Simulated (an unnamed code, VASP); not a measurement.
# Cross-check of Al47N47O (V_Al-O_N) between VASP and the unnamed code

One calculation is typed for both programs; each brings its own data sets. How far apart do they land? Of the first pair: The structure shown is the start of the unnamed-code relaxation below; VASP solves that cell, so the two are compared at the walk's first step.

Program: the unnamed code. Level of theory: plane waves, with VASP 6.6.1 beside it; PBE. Results are calculated unless marked as measured.

## Step 1: Starting point

The cell holds 95 atoms: 47 Al, 47 N and 1 O. Cell: a = 10.843 Å, b = 10.843 Å, c = 10.036 Å, α = 90.0°, β = 90.0°, γ = 120.0°. It derives from AlN (AlN (P6_3mc)). Nearest the centre at fractional (0.667, 0.667, 0.498): N88 at 1.86 Å, O95 at 1.87 Å, N90 at 1.87 Å, N87 at 1.94 Å, Al37 at 3.05 Å, Al18 at 3.09 Å, Al42 at 3.09 Å, N85 at 3.09 Å. The cell carries charge −1.

## Step 2: unnamed code: relaxation, PBE

The unnamed code runs on its default PAW (the set named soft_2) files.

The two programs are compared at the cell with which this relaxation starts, whose forces are those of its first step.

Input file input.yaml:

```yaml
crystal:
  lattice:
    - [4.69533932, 2.71085542, 0.0]
    - [-4.69533932, 2.71085542, 0.0]
    - [0.0, 0.0, 5.01798041]
  atoms:
    - { symbol: Al, position: [0.0, 0.33333333, 0.49722245] }
    - { symbol: Al, position: [0.33333333, 0.0, 0.49722245] }
    - { symbol: Al, position: [0.66666667, 0.66666667, 0.49722245] }
    - { symbol: Al, position: [0.0, 0.66666667, 0.99722245] }
    - { symbol: Al, position: [0.33333333, 0.33333333, 0.99722245] }
    - { symbol: Al, position: [0.66666667, 0.0, 0.99722245] }
    - { symbol: "N", position: [0.0, 0.66666667, 0.37877755] }
    - { symbol: "N", position: [0.33333333, 0.33333333, 0.37877755] }
    - { symbol: "N", position: [0.66666667, 0.0, 0.37877755] }
    - { symbol: "N", position: [0.0, 0.33333333, 0.87877755] }
    - { symbol: "N", position: [0.33333333, 0.0, 0.87877755] }
    - { symbol: "N", position: [0.66666667, 0.66666667, 0.87877755] }
  supercell: [2, 2, 2]
  defects: [{ vacancy: 76 }, { substitution: { at: 81, symbol: O } }]
total_charge: -1
basis:
  ecutwfc: 500
  xc_grid: 2
hamiltonian:
  xc: pbe
kpoints:
  mp_grid: { grid: [1, 1, 1] }
magnetization:
  spin_polarized: true
  initial_magnetization: 1
  spin_locking: { lock_magnetization: hard }
scf:
  occupations: { method: fermi_dirac, width: 0.01 }
  max_iter: 80
output:
  forces: true
  charged_corrections:
    epsilon: [4.48, 4.48, 4.7]
    static_epsilon: [8.29, 8.29, 9.84]
    defect_position: [0.666667, 0.666667, 0.4985]
relax:
  f_tol: 0.01
  max_steps: 80
  random_displacement: { amplitude: 0.05, seed: 7 }
checkpoint:
  write: "../qm1_M1.relax_smeared.run"
  compress: false
  write_wavefunctions: true
  write_every: 100000
```

Run with:

```bash
dft run input.yaml --threads 4 --pin off --max-ram 7536MiB --backend cpu --events-out ev --progress --plain --runs-dir out
```

Numbers of over 12 decimals in the logs are rounded to 6 here.

Log:

```text
Engine: dft, x86_64-unknown-linux-gnu
Pseudopotentials: kind: paw
Pseudopotential: Al, paw, valence charge 3, recommended cutoff 420 eV (normal), Al.paw
Pseudopotential: N, paw, valence charge 5, recommended cutoff 420 eV (normal), N.paw
Pseudopotential: O, paw, valence charge 6, recommended cutoff 420 eV (normal), O.paw
Functional definition: PBE
  parameter kappa = 0.804
  parameter beta = 0.066725
  exchange = pbe_x(kappa = kappa, mu = beta*pi^2/3)
  correlation = pbe_c(beta = beta)
Crystal: 95 atoms, lattice volume = 1021.933 Å³
Basis set: ecut = 500 eV, 25969 PW (Γ), exchange–correlation on 160×160×150 points (8 copies of the dense FFT grid, shifted against one another)
Bands: 287, of which v1, the nominal top of the filled ones, is band 192 counted from 1 (191 counted from 0)
Symmetry: 1 space group operations
k-points: 1
Non-local potential: Al, projectors of the file, l = 0: 2, l = 1: 2, l = 2: 1
Non-local potential: N, projectors of the file, l = 0: 2, l = 1: 2, l = 2: 1
Non-local potential: O, projectors of the file, l = 0: 2, l = 1: 2, l = 2: 1
PAW form: soft (Blöchl's): semilocal exchange-correlation on the pseudo side does not see the compensation charge
PAW one-centre angular grid: Al, 110 points (default); XC on 64 Gauss nodes
PAW one-centre angular grid: N, 110 points (default); XC on 64 Gauss nodes
PAW one-centre angular grid: O, 110 points (default); XC on 64 Gauss nodes
Initial density: superposition of atomic densities (chi_scale 0.1, normalization cell, long waves kept (reshape's long-wave potential 0.36 eV rms))
Starting moments: Σ|m| = 1 μB on 95 of 95 sites
Initial wavefunctions: pseudopotential atomic-orbital guess
Functional: x = pbe(κ = 0.804, μ = 0.219515), c = pbe(β = 0.066725)
SCF iter   1: F=—  HF=-44056.747245 eV  |F-HF|=—  |Δ(HF+E_count)|=         —  Δρ=7.01e-2 (↑6.67e-2 ↓7.01e-2)  dr2=2.41e2  dr2_m=7.22e-1  M=1.000 μB ∫|m|=1.021 μB  β_m=0.30  ethr=3.10e-3  ⟨swp⟩=6.0  Hψ=2496  notcnv=0  defer=61
preconditioner: auto → Resta (q_TF=auto, 2.317 Å⁻¹)  ε∞=3.7  [insulator: Δε(μ)=0.616 eV  Ē_g=13.923 eV  σ=0.010 eV  W_gap=1.00  n_scr=210 (ndim 8)  ℏωp=22.7 eV  f_vac=0.000  D(μ)=0.00/eV (n_scr^D=0)  ε∞_Penn≈3.7]
spin=Collinear: Resta preconditioning applied to the charge; magnetization (m = ρ↑ − ρ↓) channel mixes plain (no charge-response kernel on spin).
SCF iter   2: F=—  HF=-44005.099090 eV  |F-HF|=—  |Δ(HF+E_count)|=    5.16e1  Δρ=3.37e-2 (↑3.17e-2 ↓3.37e-2)  dr2=5.25e1  dr2_m=3.19e-1  M=1.000 μB ∫|m|=1.042 μB  β_m=0.40  ethr=3.10e-3  ⟨swp⟩=3.0  Hψ=1078  notcnv=0  defer=174
SCF iter   3: F=—  HF=-43992.943775 eV  |F-HF|=—  |Δ(HF+E_count)|=    1.22e1  Δρ=2.12e-2 (↑1.65e-2 ↓2.12e-2)  dr2=1.17e1  dr2_m=3.67e-1  M=1.000 μB ∫|m|=1.082 μB  β_m=0.43  ethr=3.10e-3  ⟨swp⟩=2.5  Hψ=1066  notcnv=0  defer=172
SCF iter   4: F=—  HF=-43992.026662 eV  |F-HF|=—  |Δ(HF+E_count)|=   9.17e-1  Δρ=1.32e-2 (↑1.00e-2 ↓1.32e-2)  dr2=4.42e0  dr2_m=1.15e-1  M=1.000 μB ∫|m|=1.088 μB  β_m=0.47  ethr=3.06e-3  ⟨swp⟩=2.0  Hψ=973  notcnv=0  defer=172
SCF iter   5: F=—  HF=-43991.571993 eV  |F-HF|=—  |Δ(HF+E_count)|=   4.55e-1  Δρ=9.06e-3 (↑4.63e-3 ↓9.06e-3)  dr2=1.84e0  dr2_m=1.15e-1  M=1.000 μB ∫|m|=1.111 μB  β_m=0.45  ethr=1.15e-3  ⟨swp⟩=2.5  Hψ=805  notcnv=0  defer=172
SCF iter   6: F=—  HF=-43991.783220 eV  |F-HF|=—  |Δ(HF+E_count)|=   2.11e-1  Δρ=1.10e-2 (↑2.15e-3 ↓1.10e-2)  dr2=2.68e0  dr2_m=2.27e-1  M=1.000 μB ∫|m|=1.133 μB  β_m=0.33  ethr=4.81e-4  ⟨swp⟩=2.0  Hψ=970  notcnv=0  defer=172
SCF iter   7: F=—  HF=-43991.621283 eV  |F-HF|=—  |Δ(HF+E_count)|=   1.62e-1  Δρ=7.77e-3 (↑1.11e-3 ↓7.77e-3)  dr2=1.18e0  dr2_m=1.31e-1  M=1.000 μB ∫|m|=1.124 μB  β_m=0.63  ethr=4.81e-4  ⟨swp⟩=2.0  Hψ=555  notcnv=0  defer=172
SCF iter   8: F=—  HF=-43991.571996 eV  |F-HF|=—  |Δ(HF+E_count)|=   4.93e-2  Δρ=4.73e-3 (↑4.92e-4 ↓4.73e-3)  dr2=4.09e-1  dr2_m=5.32e-2  M=1.000 μB ∫|m|=1.110 μB  β_m=0.72  ethr=3.08e-4  ⟨swp⟩=2.0  Hψ=668  notcnv=0  defer=172
SCF iter   9: F=—  HF=-43991.569238 eV  |F-HF|=—  |Δ(HF+E_count)|=   2.76e-3  Δρ=3.99e-3 (↑3.65e-4 ↓3.99e-3)  dr2=2.71e-1  dr2_m=3.81e-2  M=1.000 μB ∫|m|=1.092 μB  β_m=0.56  ethr=1.07e-4  ⟨swp⟩=2.0  Hψ=563  notcnv=0  defer=172
SCF iter  10: F=—  HF=-43991.566261 eV  |F-HF|=—  |Δ(HF+E_count)|=   2.98e-3  Δρ=1.80e-3 (↑2.07e-4 ↓1.80e-3)  dr2=5.54e-2  dr2_m=7.52e-3  M=1.000 μB ∫|m|=1.088 μB  β_m=0.77  ethr=7.06e-5  ⟨swp⟩=1.0  Hψ=402  notcnv=0  defer=172
SCF iter  11: F=—  HF=-43991.565948 eV  |F-HF|=—  |Δ(HF+E_count)|=   3.13e-4  Δρ=8.01e-4 (↑9.68e-5 ↓8.01e-4)  dr2=1.13e-2  dr2_m=1.49e-3  M=1.000 μB ∫|m|=1.088 μB  β_m=0.72  ethr=1.45e-5  ⟨swp⟩=1.0  Hψ=402  notcnv=0  defer=172
SCF iter  12: F=—  HF=-43991.565807 eV  |F-HF|=—  |Δ(HF+E_count)|=   1.41e-4  Δρ=3.96e-4 (↑1.65e-5 ↓3.96e-4)  dr2=2.76e-3  dr2_m=3.61e-4  M=1.000 μB ∫|m|=1.089 μB  β_m=0.70  ethr=2.95e-6  ⟨swp⟩=1.0  Hψ=532  notcnv=0  defer=172
[...]
--- Relaxed structure (9 steps of the walk, 7 accepted, 0 SCFs on fresh bases) ---
  F+E_penalty+E_count = -43995.54047285 eV   max|allowed force component| = 6.069e-3 eV/Å
  atoms:
    - { symbol: Al, position: [-0.00102211, 0.165354, 0.249425] }
    - { symbol: Al, position: [0.165699, -0.00137812, 0.249495] }
    - { symbol: Al, position: [0.333430, 0.332277, 0.248560] }
    - { symbol: Al, position: [0.000112452, 0.333039, 0.499475] }
    - { symbol: Al, position: [0.166424, 0.166048, 0.498092] }
    - { symbol: Al, position: [0.333285, -0.000607029, 0.499476] }
    - { symbol: N, position: [-0.000113766, 0.332833, 0.189282] }
    - { symbol: N, position: [0.166110, 0.165793, 0.189738] }
    - { symbol: N, position: [0.333271, -0.00039794, 0.189282] }
    - { symbol: N, position: [0.0007504, 0.168272, 0.439947] }
    - { symbol: N, position: [0.169226, 0.000775145, 0.439998] }
    - { symbol: N, position: [0.333991, 0.334696, 0.439362] }
    - { symbol: Al, position: [0.000268575, 0.166184, 0.748511] }
    - { symbol: Al, position: [0.166896, -0.000367533, 0.748311] }
    - { symbol: Al, position: [0.334366, 0.333818, 0.747826] }
    - { symbol: Al, position: [-0.000111382, 0.332670, 0.998700] }
    - { symbol: Al, position: [0.166726, 0.166256, 0.998703] }
    - { symbol: Al, position: [0.333443, -0.000226555, 0.998699] }
    - { symbol: N, position: [0.000792036, 0.333252, 0.690217] }
    - { symbol: N, position: [0.167274, 0.166789, 0.689221] }
    - { symbol: N, position: [0.333759, -0.000809399, 0.690218] }
    - { symbol: N, position: [0.000608683, 0.166805, 0.939256] }
    - { symbol: N, position: [0.167580, 0.000331216, 0.939139] }
    - { symbol: N, position: [0.333114, 0.333297, 0.938892] }
    - { symbol: Al, position: [-0.000288577, 0.666215, 0.248732] }
    - { symbol: Al, position: [0.166027, 0.499189, 0.249253] }
    - { symbol: Al, position: [0.333056, 0.833248, 0.249254] }
    - { symbol: Al, position: [-0.00127658, 0.832330, 0.498614] }
    - { symbol: Al, position: [0.166086, 0.666212, 0.498676] }
    - { symbol: Al, position: [0.332004, 0.499236, 0.497817] }
    - { symbol: N, position: [0.000788184, 0.832365, 0.188028] }
    - { symbol: N, position: [0.167214, 0.666219, 0.189492] }
    - { symbol: N, position: [0.332703, 0.498822, 0.190446] }
    - { symbol: N, position: [0.000834793, 0.666214, 0.439419] }
    - { symbol: N, position: [0.165610, 0.499307, 0.439906] }
    - { symbol: N, position: [0.332511, 0.833122, 0.439907] }
    - { symbol: Al, position: [-0.000429155, 0.666218, 0.748295] }
    - { symbol: Al, position: [0.167237, 0.499982, 0.748444] }
    - { symbol: Al, position: [0.333472, 0.832460, 0.748446] }
    - { symbol: Al, position: [0.000570702, 0.833249, 0.998397] }
    - { symbol: Al, position: [0.166637, 0.666220, 0.998645] }
    - { symbol: Al, position: [0.332739, 0.499282, 0.999677] }
    - { symbol: N, position: [0.00134539, 0.833354, 0.689755] }
    - { symbol: N, position: [0.166882, 0.666220, 0.689611] }
    - { symbol: N, position: [0.334323, 0.501041, 0.687382] }
    - { symbol: N, position: [0.000534483, 0.666222, 0.938916] }
    - { symbol: N, position: [0.166545, 0.499415, 0.939382] }
    - { symbol: N, position: [0.333351, 0.833026, 0.939384] }
[...]
- { symbol: Al, position: [0.498977, 0.833202, 0.497820] }
    - { symbol: Al, position: [0.832574, 0.500088, 0.498591] }
[...]
- { symbol: O, position: [0.475139, 0.666222, 0.428736] }
    - { symbol: N, position: [0.666803, 0.481995, 0.432762] }
    - { symbol: N, position: [0.851041, 0.850460, 0.432771] }
    - { symbol: Al, position: [0.501804, 0.666227, 0.749962] }
    - { symbol: Al, position: [0.667090, 0.500766, 0.746942] }
    - { symbol: Al, position: [0.832554, 0.831689, 0.746966] }
    - { symbol: Al, position: [0.499676, 0.833157, 0.999682] }
    - { symbol: Al, position: [0.667049, 0.666218, 0.992771] }
    - { symbol: Al, position: [0.833539, 0.499192, 0.998393] }
    - { symbol: N, position: [0.499501, 0.831407, 0.687384] }
    - { symbol: N, position: [0.666551, 0.666240, 0.713441] }
    - { symbol: N, position: [0.834215, 0.499090, 0.689745] }
    - { symbol: N, position: [0.496783, 0.666221, 0.942201] }
    - { symbol: N, position: [0.666857, 0.496808, 0.940705] }
    - { symbol: N, position: [0.836273, 0.835636, 0.940725] }
```

It took 93 s on 4 threads of Intel Xeon 6975P-C (Granite Rapids), shared host; peak memory 2.4 GiB.

The column dr2 measures how far the density is from self-consistency, as an energy; F and HF (Harris–Foulkes) agree once it is small.

## Step 3: VASP: single point, PBE, start cell, pair 1

The same cell, functional, mesh and smearing now go to VASP, with its own data sets.

Lines of VASP's logs that name or quote its potential files are left out.

Input file INCAR:

```
SYSTEM = Al47N47O
PREC = Accurate
ENCUT = 520
EDIFF = 1E-06
NELM = 200
ISMEAR = -1
SIGMA = 0.01
LREAL = Auto
ALGO = Normal
GGA = PE
NELECT = 383
NBANDS = 264
ISPIN = 2
MAGMOM = -0 -0 0 0 0 0 -0 -0 0 0 -0 0 -0 0 0 -0 0 -0 0 0 0 0 -0 0 -0 0 -0 0 0 0 -0 0 -0 0 -0 0 -0 0 0 -0 -0 0 -0 -0 0 -0 0 0 0 0 0.02 0.01 0 0 0 0 0 0 0 0.01 0 0 0 0 0 -0 0 0 0 0 0 0.01 0 0.01 0.02 0 0.01 0 0 0 0 0 0 0 0 0.01 0.21 0.21 0 0.14 -0 0.01 0.01 0.01 0
LORBIT = 11
LWAVE = .FALSE.
LCHARG = .FALSE.
ISIF = 2
NUPDOWN = 1
LASPH = .TRUE.
GGA_COMPAT = .FALSE.
NCORE = 2
```

Input file POSCAR:

```
Al47N47O
1.0
    9.3906786349      5.4217108377      0.0000000000
   -9.3906786349      5.4217108377      0.0000000000
    0.0000000000      0.0000000000     10.0359608281
Al N O
47 47 1
Direct
    0.9974303839      0.1628745505      0.2451905744
    0.1689088424      0.9988081434      0.2448464120
    0.3325806581      0.3308717294      0.2442238508
[... 5 atom lines left out ...]
    0.3310947742      0.3280408948      0.7489320782
[... 3 atom lines left out ...]
    0.9975285578      0.6618874655      0.2464167649
[... 2 atom lines left out ...]
    0.9973482882      0.8284362536      0.5005545643
[... 1 atom line left out ...]
    0.3381428046      0.5010304999      0.5001490227
    0.0024736373      0.6686049408      0.7529574028
[... 6 atom lines left out ...]
    0.6690601975      0.9999083455      0.2443842739
[... 1 atom line left out ...]
    0.5012199149      0.3294966494      0.4992710799
[... 1 atom line left out ...]
    0.8357299581      0.9976569811      0.5008810901
[... 1 atom line left out ...]
    0.6689568414      0.9989909907      0.7524598919
[... 4 atom lines left out ...]
    0.5024747097      0.6693443323      0.2527388302
    0.6660679878      0.4987038322      0.2437793493
    0.8337219208      0.8374894866      0.2460883459
    0.5015264685      0.8385138283      0.4986587817
    0.8308384533      0.4949873266      0.5002910121
    0.4975736689      0.6613691793      0.7481720115
    0.6697033819      0.5042767860      0.7514155475
    0.8348923924      0.8303970836      0.7511753114
[... 6 atom lines left out ...]
    0.9959222536      0.1674986713      0.4385878019
[... 1 atom line left out ...]
    0.3292437411      0.3294671542      0.4368777514
[... 6 atom lines left out ...]
    0.9981435905      0.8358014751      0.1865012261
[... 1 atom line left out ...]
    0.3347552130      0.4983637295      0.1934654821
    0.9975004361      0.6618145121      0.4373388931
[... 1 atom line left out ...]
    0.3308428701      0.8313260815      0.4437145657
    0.9968480240      0.8311858078      0.6854212684
[... 1 atom line left out ...]
    0.3370016326      0.4992226029      0.6871353045
[... 3 atom lines left out ...]
    0.4951487002      0.3326896214      0.1886757065
[... 1 atom line left out ...]
    0.8291262570      0.9950763119      0.1891892598
    0.5034216669      0.1714367144      0.4412980556
    0.6640494812      0.9953296534      0.4370159544
    0.8371549867      0.3363533745      0.4361333284
    0.5010428063      0.3383706439      0.6891399955
[... 1 atom line left out ...]
    0.8358726213      0.0047802900      0.6872006695
[... 3 atom lines left out ...]
    0.4965652763      0.8346626730      0.1874766186
    0.6714525069      0.6673841108      0.1906095523
    0.8313586999      0.4999601801      0.1939009162
    0.6628926071      0.4951429629      0.4379557748
    0.8301884971      0.8281985451      0.4405495473
    0.4972044333      0.8290424315      0.6922536984
    0.6658034940      0.6687468383      0.6852895421
    0.8354970722      0.4976843195      0.6920807204
    0.5052793435      0.6697089933      0.9389100019
    0.6632433942      0.4999993881      0.9427269757
    0.8370612729      0.8321225457      0.9381172527
    0.5033585903      0.6659662206      0.4365020027
```

Input file KPOINTS:

```
Automatic mesh
0
Gamma
1 1 1
0 0 0
```

PAW data sets: Al, N and O (PBE family, release 64).

Run with:

```bash
mpirun -np 8 vasp_gam
```

Log:

```text
[banner, memory and clock lines left out]
running    8 mpi-ranks, on    1 nodes
[...]
LDA part: xc-table for (Slater+PW92), standard interpolation
 POSCAR, INCAR and KPOINTS ok, starting setup
[...]
entering main loop
       N       E                     dE             d eps       ncg     rms          rms(c)
DAV:   1     0.271001361951E+04    0.27100E+04   -0.20288E+05  1064   0.139E+03
DAV:   2    -0.507237932592E+03   -0.32173E+04   -0.30219E+04  1384   0.314E+02
DAV:   3    -0.798008076589E+03   -0.29077E+03   -0.28797E+03  1256   0.977E+01
DAV:   4    -0.804104799709E+03   -0.60967E+01   -0.60713E+01  1280   0.155E+01
DAV:   5    -0.804224300935E+03   -0.11950E+00   -0.11935E+00  1264   0.214E+00BRMIX: very serious problems
 the old and the new charge density differ
 old charge density:   382.00000 new  383.00000
    0.590E+01
DAV:   6    -0.692287921608E+03    0.11194E+03   -0.45780E+02  1248   0.343E+01    0.215E+01
DAV:   7    -0.692542250978E+03   -0.25433E+00   -0.18683E+01  1248   0.811E+00    0.154E+01
DAV:   8    -0.692219692377E+03    0.32256E+00   -0.33375E+00  1320   0.347E+00    0.100E+01
DAV:   9    -0.692444430244E+03   -0.22474E+00   -0.32558E+00  1304   0.273E+00    0.675E+00
[...]
DAV:  21    -0.692267160295E+03    0.33121E-04   -0.13665E-04  1280   0.123E-02    0.430E-02
DAV:  22    -0.692267167566E+03   -0.72707E-05   -0.16293E-05  1264   0.659E-03    0.339E-02
DAV:  23    -0.692267168404E+03   -0.83818E-06   -0.39820E-06   760   0.281E-03
   1 F= -.69226717E+03 E0= -.69226086E+03  d E =-.126213E-01  mag=     1.0000
```

Parts of OUTCAR (step 3):

```text
  FREE ENERGIE OF THE ION-ELECTRON SYSTEM (eV)
  ---------------------------------------------------
  free  energy   TOTEN  =      -692.2671684041 eV

  energy  without entropy=     -692.2545470780  energy(sigma->0) =     -692.26085774

 magnetization (x)
# of ion       s       p       d       tot
------------------------------------------
    1       -0.000  -0.000   0.000  -0.000
    2       -0.000  -0.000   0.000  -0.000
    3       -0.000   0.000   0.000  -0.000
    4       -0.000   0.001   0.000   0.001
    5        0.000   0.000   0.000   0.000
    6       -0.000   0.001   0.000   0.001
    7       -0.000  -0.000   0.000  -0.000
    8       -0.000  -0.000   0.000  -0.000
    9        0.000  -0.000   0.000  -0.000
   10        0.000   0.000   0.000   0.000
   11       -0.000  -0.000   0.000  -0.000
   12        0.000   0.000   0.000   0.000
   13       -0.000  -0.000   0.000  -0.000
[...]
--------------------------------------------------
tot          0.037   0.621   0.000   0.659
```

The run ends at a pressure of 1.26 GPa, with forces up to 3.0 eV/Å.

## Step 4: Side by side

Known differences besides the potentials themselves: VASP starts from the moments at which the unnamed code ended; the cutoff is 500 eV in the unnamed code and 520 eV in VASP (PREC = Accurate, projectors in real space). Total energies have different zeros and are not compared.

Forces on 9 of the 95 atoms, those with the largest forces and the largest differences (eV/Å; atoms numbered as in POSCAR):

| atom | unnamed code x, y, z | VASP x, y, z |
| --- | --- | --- |
| Al18 | 0.191, -0.144, -0.662 | 0.197, -0.156, -0.653 |
| Al28 | -2.179, 1.509, 0.256 | -2.177, 1.507, 0.254 |
| Al37 | 1.163, 0.210, -0.036 | 1.165, 0.213, -0.055 |
| Al38 | -0.869, 0.309, 2.088 | -0.865, 0.307, 2.091 |
| Al39 | 1.465, -1.416, 2.189 | 1.460, -1.414, 2.181 |
| Al44 | -1.084, -1.078, -1.920 | -1.082, -1.070, -1.914 |
| N88 | -0.158, 2.331, -1.022 | -0.159, 2.341, -1.025 |
| N90 | 0.463, 0.079, 2.558 | 0.463, 0.082, 2.562 |
| O95 | -2.450, -1.074, -0.246 | -2.468, -1.084, -0.242 |

The forces differ by 3.6 meV/Å r.m.s., which is 0.4 % of the r.m.s. force of 0.847 eV/Å (both taken over all components). VASP's last cycles still show a density residual of 3e-03, so its state may not be settled. Moments aren't recorded for both runs of this pair, so they may hold unlike magnetic states. The cell carries a charge of -1 e against a uniform background, so its pressure also hangs on how the neutralising background is counted, and in a defect's cell a gap may be the spacing between its levels.

## Step 5: unnamed code: relaxation, PBE

This run makes the geometry at which the two programs are then compared.

The structure compared here is the end of the unnamed-code relaxation.

This is the run of step 2 again, met here at its other cell.

[end of part 1 of 2]

[Lines on the potential files, build, host, timing and source positions are cut from VASP's logs without a mark.]

[Logs are printed without paths, hosts, clocks, repeated set-up lines and the standing remarks that a program may print on its own settings, such as how far it seeks lower states.]

[Hosts, paths, dates, database ids (printed as entryN), source tags and the programs' standing remarks are cut or masked in the printed files.]

[VASP runs that did not converge can be left out without a line of their own.]
